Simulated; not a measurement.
## Relaxing germanium (bcc)

The calculation used an electronic-structure code, DFT, r2SCAN, plane waves (500 eV) with PAW, scalar-relativistic. The PAW files were generated under PBE, with cores re-solved for the functional.

k-point mesh 13×13×13, Fermi-Dirac smearing 0.1 eV, no spin polarisation. Cell and atoms relax.

Starting structure:

```yaml
crystal:
  lattice:
    - [-1.6879910177, 1.6879910177, 1.6879910177]
    - [1.6879910177, -1.6879910177, 1.6879910177]
    - [1.6879910177, 1.6879910177, -1.6879910177]
  atoms:
    - { symbol: Ge, position: [0.0, 0.0, 0.0] }
hamiltonian:
  xc: r2scan
  pseudopotentials:
    kind: paw
    paw:
      Ge: "pseudopotentials/Ge.paw"
basis:
  ecutwfc: 500
  fft_grid_basis: typed
kpoints:
  mp_grid: { grid: [13, 13, 13], shift: [0, 0, 0] }
magnetization:
  spin_polarized: false
scf:
  occupations: { method: fermi_dirac, width: 0.1 }
relax:
  max_steps: 60
  f_tol: 0.01
  cell: {}
output:
  write_density: true
  write_potential: true
  elf: true
  volumetric_format: npy
```

The pressure at the start is -1.7 GPa. By how much does the volume change?

From 19.24 to 18.76 Å³ per atom, -2.5 %. The final cell has a = 3.348 Å.

How much energy does the relaxation gain?

2.6 meV per atom.

Path of the relaxation (the plane waves are chosen anew near the end, which can shift the energy a little):

| step | E − E(final) (meV/atom) | V (Å³/atom) | P (GPa) | max force (eV/Å) |
| --- | --- | --- | --- | --- |
| 0 | 2.60 | 19.238 | -1.66 | 0.000 |
| 1 | 0.02 | 18.609 | 0.53 | 0.000 |
| 2 | -0.16 | 18.758 | -0.03 | 0.000 |
| 3 | 0.00 | 18.758 | -0.03 | 0.000 |

Run time: the r2SCAN relaxation behind this took 14 s of wall time on one thread of Intel Xeon Platinum 8259CL (Skylake/Cascade Lake). Command: `dft run input.yaml --threads 1 --pin off --max-ram 3584MiB --backend cpu --events-out ev --progress --plain --runs-dir out`. The host was shared, so the time is rough. The program was a development build.
